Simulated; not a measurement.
# 4 guesses for Ge7P and where they end

Computed with DFT PBE, scalar-relativistic, plane waves, PAW. All cells share a 420 eV cutoff and Γ-centred k meshes spaced about 0.3 Å⁻¹ or finer (0.25 for metals, 2π included). No spin polarisation in the final relaxations.

Each guess was relaxed in cell and atoms at zero pressure, within the symmetry of its start. These are static total energies at zero pressure. Coordination counts Ge atoms around P (those within 1.25 times the shortest such distance or 1.15 times the sum of covalent radii, 1.27 where that leaves under three).

```csv
guess,made from,start group,V start (Å³/atom),end group,V end (Å³/atom),coordination at the end,gap on mesh (eV),E over the lowest end (meV/atom)
1,a cell proposed by chemical analogy,P-4m2,22.0,P-4m2,23.6,P 4,0,25
2,a cell proposed by chemical analogy,P-43m,22.0,P-43m,23.8,P 4,0,33
3,a cell proposed by chemical analogy,R-3m,22.2,?,?,?,?,?
4,a cell proposed by chemical analogy,P-3m1,22.0,P-3m1,22.9,P 3,0,0
```

Guess 3 as it starts:

```cif
data_structure
_symmetry_space_group_name_H-M 'R-3m:H'
_symmetry_Int_Tables_number 166
_cell_length_a 7.9500
_cell_length_b 7.9500
_cell_length_c 19.5000
_cell_angle_alpha 90.000
_cell_angle_beta 90.000
_cell_angle_gamma 120.000
_cell_volume 1067.33
loop_
_atom_site_label
_atom_site_type_symbol
_atom_site_symmetry_multiplicity
_atom_site_Wyckoff_symbol
_atom_site_fract_x
_atom_site_fract_y
_atom_site_fract_z
_atom_site_occupancy
Ge1 Ge 6 c 0.33333 0.66667 0.22917 1
Ge2 Ge 18 h 0.16667 0.83333 0.27083 1
Ge3 Ge 18 h 0.83333 0.16667 0.22917 1
P1 P 6 c 0.66667 0.33333 0.25333 1
```

Q: Predict the end of this guess and its energy over the lowest end.

A: It ends in Ge and P ordered on diamond sites, space group R-3m (No. 166), with a = 7.995 Å, c = 20.626 Å, 23.8 Å³/atom and no gap; its coordination is P 3. It lies 28 meV/atom over the lowest end, within the noise of guess 1 and within the noise of guess 2. Counting Ge atoms around P, this end and the lowest (guess 4) both have P 3. This end holds Ge–Ge bonds in all directions (shortest 2.47 Å); the lowest (guess 4) holds Ge–Ge nets (shortest 2.46 Å).

```
Ge P
1.0
     3.99767    2.30806    6.87527
    -3.99767    2.30806    6.87527
     0.00000   -4.61611    6.87527
Ge P
14 2
Direct
  0.56135 0.56135 0.56135
  0.43914 0.93712 0.43914
  0.05690 0.56712 0.05690
  0.05690 0.05690 0.56712
  0.56712 0.05690 0.05690
  0.43914 0.43914 0.93712
  0.93712 0.43914 0.43914
  0.94310 0.94310 0.43288
  0.43288 0.94310 0.94310
  0.94310 0.43288 0.94310
  0.56086 0.06288 0.56086
  0.43865 0.43865 0.43865
  0.06288 0.56086 0.56086
  0.56086 0.56086 0.06288
  0.93118 0.93118 0.93118
  0.06882 0.06882 0.06882
```

Energies over the elements count from the elements' standard structures at the same level, with no fitted energy shifts. The references include black phosphorus.

Q: Is the lowest end bound against the elements?

A: No: its formation energy is +0.03 eV/atom. It can't be a ground state, since the elements alone are lower.

For metals, differences of a few meV/atom aren't resolved. Weakly bound directions are ill-defined at this level, which has no dispersion term (P-3m1), and this can change margins and order among such cells. The zero gap of P-3m1 may come from the functional, which often closes small gaps, or the cell may be a true semimetal. A magnetic state wasn't ruled out in cells without spin, among them P-4m2, P-43m. The reference form of P is held partly by dispersion forces, which this level lacks. With atoms moved at random, P-3m1 and P-4m2 came back. Without a clear test, and held by symmetry: R-3m and P-43m. A lower structure may well exist outside this small set. Some structure types and database cells were kept out of the candidates from the start, so a known form may be missing.

Threefold coordination of phosphorus goes with the lowest energy here, but doesn't secure it: R-3m also has three Ge neighbours around P, yet lies level with the fourfold P-4m2 and P-43m cells. Phosphorus has one valence electron more than germanium. On a fully bonded diamond site that electron must enter Ge–Ge or Ge–P antibonding states, as in a very heavily donor-doped semiconductor, which accounts for metallic character in the fourfold cells. With three bonds, P can instead keep the extra charge in a lone pair. In R-3m these lone pairs point at each other across a broken P–P link, and their repulsion probably offsets much of the gain; the nets of P-3m1 may accommodate them better.

The positive formation energy of even the best cell suggests that this much phosphorus disrupts the germanium network without enough compensation from Ge–P bonding. This fits the limited solubility of phosphorus in germanium, though dilute doping, where configurational entropy matters, isn't tested by these ordered cells.

Cost: 8 of the runs behind this (PBE cell relaxation; inputs of 8 to 16 atoms) took 11 s to 5.9 min of wall time each (median 51 s), on one thread of Intel Xeon 6975P-C (Granite Rapids). Launch command: `dft run input.yaml --threads 1 --pin off --max-ram 2560MiB --backend cpu --events-out ev --progress --plain --runs-dir out`. The hosts were shared, and the program was a development build.
